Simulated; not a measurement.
Structures of AgSb3: which is lowest?

Plane-wave DFT with scalar-relativistic PAW potentials, cutoff 420 eV, Γ-centred meshes chosen by cell and gap, Gaussian smearing with energies taken to zero width. Every cell was relaxed (cell and atoms) in a run of its own, within the symmetry of its start. Functional: PBE.

Relaxed structures (starts from databases or built by putting these elements on another compound's sites):
A. Pm-3m, 4 atoms in the computed cell, a = 4.685 Å; sites (symmetry × multiplicity) Ag m-3m × 1, Sb 4/mm.m × 3; start: built
B. Fm-3m, 4 atoms in the computed cell, a = 7.413 Å; sites (symmetry × multiplicity) Ag m-3m × 4, Sb -43m × 8 + m-3m × 4; start: built

Task: Rank them by energy. Could pressure change the order?

Result:
```tsv
structure	group	E − E(lowest) (meV/atom)	V (Å³/atom)	gap on mesh (eV)
B	Fm-3m	0.0	25.46	0.00
A	Pm-3m	31	25.72	0.00
```

B is lowest, 31 meV/atom under A. The lowest is also the densest of these, so pressure wouldn't bring one of the others in at first order. Other structures may lie lower than all of these, and vibrations aren't counted.

Spin-orbit coupling is left out, which matters for the bands of heavy elements.

Cost: of two timed runs behind this (PBE cell relaxation; inputs of 4 atoms), the shorter took 41 s of wall time and the longer 45 s, on one thread of Intel Xeon Platinum 8375C (Ice Lake). Launch command: `dft run input.yaml --threads 1 --pin off --max-ram 2560MiB --backend cpu --events-out ev --progress --plain --runs-dir out`. The hosts were shared, and the program was a development build.
